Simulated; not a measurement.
**V3Te8Mo (P-6m2) at 3 levels of theory**

One geometry, relaxed with PBE; plane waves with PAW potentials, scalar-relativistic. Collinear spin, ending at 3.0 μB a primitive cell. Gaps are the least over mesh and band path; pressure is positive in compression.

Space group P-6m2 (No. 187). a = 3.592 Å, b = 3.592 Å, c = 29.958 Å, α = 90.00°, β = 90.00°, γ = 120.00°
```tsv
atom	site	symmetry	x	y	z
V	2h	3m.	0.3333	0.6667	0.7503
V	1e	-6m2	0.6667	0.3333	0.0000
Te	2h	3m.	0.3333	0.6667	0.9414
Te	2h	3m.	0.3333	0.6667	0.4401
Te	2i	3m.	0.6667	0.3333	0.6917
Te	2i	3m.	0.6667	0.3333	0.1911
Mo	1f	-6m2	0.6667	0.3333	0.5000
```

```tsv
level	cutoff (eV)	k mesh	gap (eV)	pressure (GPa)	largest moment (μB)
PBE	420	12×12×2	0.05	0.0	1.01
r2SCAN	500	12×12×2	0.21	-0.3	1.22
PBEsol	420	12×12×2	0.02	-3.1	0.99
```

The state reached may not be the lowest one. Spin-orbit coupling matters for the bands of heavy elements and is left out. Moments started parallel, and an antiferromagnetic order may lie lower. The cell holds layers, chains or molecules and no dispersion correction was added, so their binding is poorly described.

The cell was found from a structure generator's guess, not taken from experiment.

Timing: 4 of the runs behind this (inputs of 12 atoms) needed 5.4 to 16 min of wall time each, on 4 threads of Intel Xeon at 2.7 GHz. Among them: PBEsol single point, 6.9 min; r2SCAN single point, 11 min; PBE cell relaxation, 16 min. This isn't a like-for-like benchmark. The hosts were shared, and the program was a development build.
